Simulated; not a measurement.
Two states of VClO

```
V O Cl
1.0
     7.74554    0.00000    0.00000
    -0.06032   -3.52488    0.00000
     0.00000    0.00000   18.91780
V O Cl
2 2 2
Direct
  0.07826 0.51460 0.44931
  0.94293 0.00785 0.54665
  0.94622 0.00867 0.45261
  0.06529 0.49283 0.54522
  0.31721 0.99202 0.45061
  0.71455 0.47386 0.55069
```

Level: PBE, with U = 6.21 eV and J = 0.66 eV on V d (all-electron-ortho-atomic projectors), dipole correction along c; 420 eV; 3×5×1 (shifted by 0.5, 0.5, 0 steps) mesh; gaussian occupations (width 0.0533 eV); the program, fixed geometry.

State A: V1 up, V2 up (collinear spin). State B: V1 down, V2 up (collinear spin).

Question: Compare the two self-consistent states.

Answer: State B is lower by 2.0 meV an atom at zero smearing.

```json
{"state": "A", "free energy (meV/atom)": "2.0", "largest moment in a small sphere (μB)": "1.44", "net moment (μB/cell)": "4.00", "gap on mesh (eV)": "2.79", "pressure (GPa)": "0.8", "largest force (eV/Å)": "3.51"}
{"state": "B", "free energy (meV/atom)": "0.0", "largest moment in a small sphere (μB)": "1.38", "net moment (μB/cell)": "0.00", "gap on mesh (eV)": "2.94", "pressure (GPa)": "0.8", "largest force (eV/Å)": "3.33"}
```

Origin: a slab in vacuum, so it need not be a known compound. Caveats: the exchange-correlation potential is rough where the density is thin; an odd or shifted mesh can miss the band edges, so this level's true gap may be smaller; atoms or cell far from equilibrium; stress is the mean over slab and vacuum.

Run times: of two timed runs behind this (inputs of 6 atoms), the shorter needed 21 s of wall time and the longer 25 s, on one thread (processor not recorded). The program was a development build.
